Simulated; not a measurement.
All numbers below come from DFT PBE, scalar-relativistic, plane waves, PAW. Settings: cutoff 420 eV, Γ-centred meshes spaced at most about 0.3 Å⁻¹, and about 0.25 Å⁻¹ or finer for metals (2π included), Gaussian smearing. No spin polarisation.

Each guess is relaxed in cell and atoms at zero pressure, on a coarse mesh first where it starts far from rest and then on a converged one. The steps can't lower the symmetry of the start, but it can rise. Energies are static (0 K, no zero-point motion).

Two unrelaxed guesses for ZrTiGe4:

A.

Space group F222 (No. 22). a = 5.240 Å, b = 8.953 Å, c = 9.235 Å, α = 90.00°, β = 90.00°, γ = 90.00°
```tsv
atom	site	symmetry	x	y	z
Zr	4c	222	0.7500	0.7500	0.2500
Ti	4a	222	0.0000	0.0000	0.0000
Ge	8g	..2	0.5000	0.0000	0.1670
Ge	8h	..2	0.7500	0.2500	0.0830
```

B.

Space group Amm2 (No. 38). a = 3.760 Å, b = 3.797 Å, c = 15.171 Å, α = 90.00°, β = 90.00°, γ = 90.00°
| atom | site | symmetry | x | y | z |
| --- | --- | --- | --- | --- | --- |
| Zr | 2a | mm2 | 0.0000 | 0.5000 | 0.3937 |
| Ti | 2b | mm2 | 0.5000 | 0.0000 | 0.1063 |
| Ge | 2b | mm2 | 0.5000 | 0.0000 | 0.4424 |
| Ge | 2a | mm2 | 0.0000 | 0.5000 | 0.0576 |
| Ge | 2a | mm2 | 0.0000 | 0.0000 | 0.2502 |
| Ge | 2b | mm2 | 0.5000 | 0.5000 | 0.2498 |

Question: Where do they end, and which end is lower?

Answer: B ends lower, by 36 meV/atom. A: F222 at 18.1 Å³/atom → F222 at 17.3 Å³/atom; B: Amm2 at 18.1 Å³/atom → Amm2 at 17.5 Å³/atom. Counting Ge atoms around Ti and Zr (those within 1.25 times the shortest such distance or 1.15 times the sum of covalent radii, 1.27 where that leaves under three; a plus sign parts nearer from farther groups), the end of A has Zr 10, Ti 4+6 and the end of B has Zr 8+2, Ti 10. The end of B holds Ge–Ge nets (shortest 2.60 Å); in the end of A the shortest Ge–Ge distance is 2.70 Å, near bonding range too. End of A. Conventional cell: a = 5.182 Å, b = 8.857 Å, c = 9.053 Å. Zr has 4 Ge at 2.72 Å, 6 Ge at 2.96–2.98 Å and 4 Ti at 3.42 Å; around Ti lie 4 Ge at 2.71 Å, 6 Ge at 2.97–2.98 Å and 4 Zr at 3.42 Å; Ge on its first site has 2 Ge at 2.70 Å, 2 Zr at 2.72 Å, 3 Ge at 2.90–3.01 Å, 3 Ti at 2.97–2.98 Å and 4 Ge at 3.41–3.43 Å; 1 more site not described. End of B. Conventional cell: a = 3.766 Å, b = 3.772 Å, c = 14.748 Å. Zr has 8 Ge at 2.77–2.90 Å, 2 Ge at 3.17 Å and 2 Ti at 3.62 Å; Ti is surrounded by 8 Ge at 2.72–2.81 Å, 2 Ge at 3.01 Å and 2 Zr at 3.62 Å; Ge on its first site has 4 Ge at 2.67 Å, 2 Ti at 2.80 Å and 2 Zr at 2.90 Å; 3 more sites not described.

Shaken at random and relaxed again, the end of A came back. Shaken at random and relaxed again, the end of B came back.
